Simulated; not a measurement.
Level of theory: DFT PBE, scalar-relativistic, plane waves, PAW. All cells share a 420 eV cutoff and Γ-centred k meshes spaced at most about 0.3 Å⁻¹ (about 0.25 or finer for metals, 2π included). No spin polarisation.

Each guess is relaxed in cell and atoms at zero pressure, on a coarse mesh first where it starts far from rest and then on a converged one. The steps can't lower the symmetry of the start, but it can rise. Energies are static (0 K, no zero-point motion).

Two unrelaxed guesses for Ga₄AsN₃:

A.

```xyz
8
Lattice="3.5721 0.0000 0.0000 0.0000 3.5721 0.0000 0.0000 0.0000 10.1035" Properties=species:S:1:pos:R:3 pbc="T T T"
Ga    0.0000    0.0000    2.5259
Ga    1.7861    1.7861    5.0518
Ga    0.0000    0.0000    7.5776
Ga    1.7861    1.7861    0.0000
As    0.0000    0.0000    5.0518
N     0.0000    0.0000    0.0000
N     1.7861    1.7861    2.5259
N     1.7861    1.7861    7.5776
```

B.

```xyz
8
Lattice="5.0518 0.0000 0.0000 0.0000 5.0518 0.0000 0.0000 0.0000 5.0518" Properties=species:S:1:pos:R:3 pbc="T T T"
Ga    0.0000    2.5259    0.0000
Ga    2.5259    2.5259    2.5259
Ga    0.0000    0.0000    2.5259
Ga    2.5259    0.0000    0.0000
As    0.0000    0.0000    0.0000
N     2.5259    0.0000    2.5259
N     2.5259    2.5259    0.0000
N     0.0000    2.5259    2.5259
```

Question: Which guess leads to the lower structure, and by how much?

Answer: A ends lower, by 172 meV/atom. A: P4/mmm at 16.1 Å³/atom → P4/mmm at 12.7 Å³/atom; B: Pm-3m at 16.1 Å³/atom → Pm-3m at 12.6 Å³/atom. Counting As or N atoms around Ga (for each partner element, those within 1.25 times its shortest distance or 1.15 times the sum of covalent radii, where it is the nearest in units of that sum or under 1.3; a plus sign parts groups by distance over the sum of covalent radii; the shortest distance is added where it exceeds 1.18 times the sum of covalent radii; a slash parts the counts of unlike sites), the end of A has Ga 4/2+4 and the end of B has Ga 2+4/6 from 2.3 Å. End of A. Conventional cell: a = 3.349 Å, c = 9.063 Å. Ga on a site of symmetry 4/mmm has 2 N at 1.99 Å and 4 N at 2.37 Å; around As lie 4 Ga at 2.37 Å and 2 Ga at 2.59 Å; N on a site of symmetry 4mm is surrounded by 1 Ga at 1.99 Å, 4 Ga at 2.37 Å and 1 Ga at 2.54 Å; 3 more sites not described. End of B. Conventional cell: a = 4.649 Å. Ga on a site of symmetry 4/mmm is surrounded by 2 As at 2.32 Å and 4 N at 2.32 Å; As is surrounded by 6 Ga at 2.32 Å; N is surrounded by 6 Ga at 2.32 Å; 1 more site not described.

Ends held by symmetry can be saddle points. Neither end is the lowest form computed: that has As and N ordered on zinc blende sites, space group P-4m2 (No. 115) and lies 0.56 eV/atom below the better end. Even the lowest of the cells shown lies +0.36 eV/atom against the elements. Some types were kept out of the candidates beforehand, so the set may lack a known form.
